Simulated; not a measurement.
**Pressure against volume in Ir₂Rh₃**

The cell was found from a structure generator's guess, not taken from experiment.

Theory: DFT PBE, scalar-relativistic, plane waves, PAW. Cutoff 420 eV, Γ-centred 18×18×18 mesh (5-atom cell), Gaussian smearing of 0.10 eV, no spin polarisation.

```
Ir Rh
1.0
     1.36028    0.78536   11.10055
    -1.36028    0.78536   11.10055
     0.00000   -1.57072   11.10055
Ir Rh
2 3
Direct
  0.70008 0.70008 0.70008
  0.29992 0.29992 0.29992
  0.10010 0.10010 0.10010
  0.89990 0.89990 0.89990
  0.50000 0.50000 0.50000
```

The cell was set to several volumes, with shape and atoms relaxed at each where symmetry leaves them free. Pressure is positive in compression, and energies count from the lowest row. No row has a gap on its mesh.

```csv
row,V (Å³/atom),P (GPa),ΔE (meV/atom)
1,12.523,51.71,241.6
2,12.950,35.05,126.9
3,13.377,?,?
4,13.804,9.62,12.3
5,14.231,0.02,0.0
6,14.657,-7.95,11.1
7,15.084,-14.54,41.5
8,15.654,-21.55,106.4
```

Problem. Find B = −V·ΔP/ΔV from rows 4 and 6 and from rows 1 and 2, and from the two its slope B′ and its value B0 at zero pressure.

Solution. Rows 4 and 6 give −(13.804 + 14.657)/2 × (-7.95 − (9.62))/(14.657 − 13.804) = 293.1 GPa at a mean pressure of 0.83 GPa. Rows 1 and 2 give −(12.523 + 12.950)/2 × (35.05 − (51.71))/(12.950 − 12.523) = 496.9 GPa at a mean pressure of 43.38 GPa. So B′ = (496.9 − 293.1)/(43.38 − (0.83)) = 4.79 and B0 = 293.1 − 4.79 × (0.83) = 289.1 GPa. A third-order Birch–Murnaghan fit to all the energies gives B0 = 290.9 GPa and B′ = 5.2.

Problem. Estimate the pressure and energy of row 3.

Solution. From row 5, V0 = 14.231 × (1 + (0.02)/289.1) = 14.232 Å³/atom. Murnaghan's form P = (B0/B′)·[(V0/V)^B′ − 1] gives (289.1/4.79) × [(14.232/13.377)^4.79 − 1] = 20.85 GPa; the computed pressure is 21.17 GPa, so the estimate is off by -0.32 GPa. The work of compression from row 4, with the mean of the two pressures, gives ΔE = 12.3 + (20.85 + 9.62)/2 × (13.804 − 13.377)/160.2 × 1000 = 52.9 meV/atom (1 eV/Å³ = 160.2 GPa); the computed value is 52.7 meV/atom.

These runs have no spin–orbit coupling, which can matter for Ir. All volumes keep the k mesh of the relaxed cell. A later test with randomly moved atoms came back to the same energy, though modes that don't fit the test's cell weren't probed.

Wall time of the runs with 5 atoms in the input, where recorded: PBE fixed-volume relaxation (7 runs), 90 s to 1.9 min each; PBE cell relaxation, 2 min. They ran on 4 threads of Arm Neoverse V2. Launch command: `dft run input.yaml --threads 4 --pin off --max-ram 8192MiB --backend cpu --events-out ev --progress --plain --runs-dir out`. Each time covers all that its run computed. The hosts were shared with other jobs. The program was a development build.
